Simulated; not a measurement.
Level of theory: DFT PBE, scalar-relativistic, plane waves, PAW. Settings: cutoff 420 eV, Γ-centred meshes spaced at most about 0.3 Å⁻¹, and about 0.25 Å⁻¹ or finer for metals (2π included), Gaussian smearing. No spin polarisation.

These are static total energies at zero pressure.

Two forms of Ga3Mo were relaxed alike.

A.

```cif
data_structure
_symmetry_space_group_name_H-M 'Pm-3n'
_symmetry_Int_Tables_number 223
_cell_length_a 5.0452
_cell_length_b 5.0452
_cell_length_c 5.0452
_cell_angle_alpha 90.000
_cell_angle_beta 90.000
_cell_angle_gamma 90.000
_cell_volume 128.42
loop_
_atom_site_label
_atom_site_type_symbol
_atom_site_symmetry_multiplicity
_atom_site_Wyckoff_symbol
_atom_site_fract_x
_atom_site_fract_y
_atom_site_fract_z
_atom_site_occupancy
Ga1 Ga 6 c 0.00000 0.50000 0.25000 1
Mo1 Mo 2 a 0.00000 0.00000 0.00000 1
```

B.

```cif
data_structure
_symmetry_space_group_name_H-M 'P4_2/mnm'
_symmetry_Int_Tables_number 136
_cell_length_a 6.5473
_cell_length_b 6.5473
_cell_length_c 7.4168
_cell_angle_alpha 90.000
_cell_angle_beta 90.000
_cell_angle_gamma 90.000
_cell_volume 317.94
loop_
_atom_site_label
_atom_site_type_symbol
_atom_site_symmetry_multiplicity
_atom_site_Wyckoff_symbol
_atom_site_fract_x
_atom_site_fract_y
_atom_site_fract_z
_atom_site_occupancy
Ga1 Ga 4 c 0.50000 0.00000 0.50000 1
Ga2 Ga 8 j 0.67046 0.32954 0.75122 1
Mo1 Mo 4 f 0.86496 0.13504 0.50000 1
```

**Question.** Which would you expect to be lower, and how large is the difference?

**Answer.** B is lower, by 249 meV/atom. A has the A15 type, space group Pm-3n (No. 223), 16.1 Å³/atom and no gap on its mesh; B has space group P4_2/mnm (No. 136), 19.9 Å³/atom and no gap. Counting all near atoms (those within 1.25 times the shortest distance at each site; a plus sign parts nearer from farther groups; a slash parts the counts of unlike sites), A has Ga 2+12, Mo 12 and B has Ga 3+5/2+8, Mo 9. The lower one is the more open, so pressure narrows the difference. Both come from invented guesses.

Cells relaxed within their symmetry can be saddle points.
